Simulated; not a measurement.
Computed with an electronic-structure code, DFT PBE, scalar-relativistic, plane waves, PAW. All cells share a 420 eV cutoff and Γ-centred k meshes spaced at most about 0.3 Å⁻¹ (about 0.25 or finer for metals, 2π included). No spin polarisation.

Temperature and zero-point effects are left out.

Two relaxed structures of Tl4Te:

A.

```xyz
5
Lattice="4.1894 0.0000 0.0000 -2.0947 3.6281 0.0000 0.0000 0.0000 12.1991" Properties=species:S:1:pos:R:3 pbc="T T T"
Tl    2.0947    1.2094   10.1562
Tl    2.0947    1.2094    2.0429
Tl    0.0000    2.4188    4.5315
Tl    0.0000    2.4188    7.6676
Te    0.0000    0.0000    0.0000
```

B.

```xyz
5
Lattice="4.3027 0.0000 0.0000 -2.1514 3.7263 0.0000 0.0000 0.0000 11.0857" Properties=species:S:1:pos:R:3 pbc="T T T"
Tl    0.0000    2.4842    9.1075
Tl    0.0000    2.4842    4.3667
Tl    2.1514    1.2421    1.9781
Tl    2.1514    1.2421    6.7190
Te    0.0000    0.0000    0.0000
```

Question: Which form is favoured at zero pressure, and by what margin per atom?

Answer: B is lower, by 53 meV/atom. A has space group P-6m2 (No. 187), 37.1 Å³/atom and no gap on its mesh; B has space group P-3m1 (No. 164), 35.5 Å³/atom and no gap. Counting Tl atoms around Te (those within 1.25 times the shortest such distance or 1.15 times the sum of covalent radii), A and B both have Te 6. The denser one is the lower, and pressure would at first widen the difference. Both come from invented guesses. The lowest form computed isn't among them: it has space group R-3m (No. 166), 34.3 Å³/atom and lies 71 meV/atom below the best shown.

Spin–orbit coupling, which can matter for Te and Tl, is left out. Cells relaxed within their symmetry can be saddle points. Some structure types and database cells were kept out of the candidates from the start, so a known form may be missing.
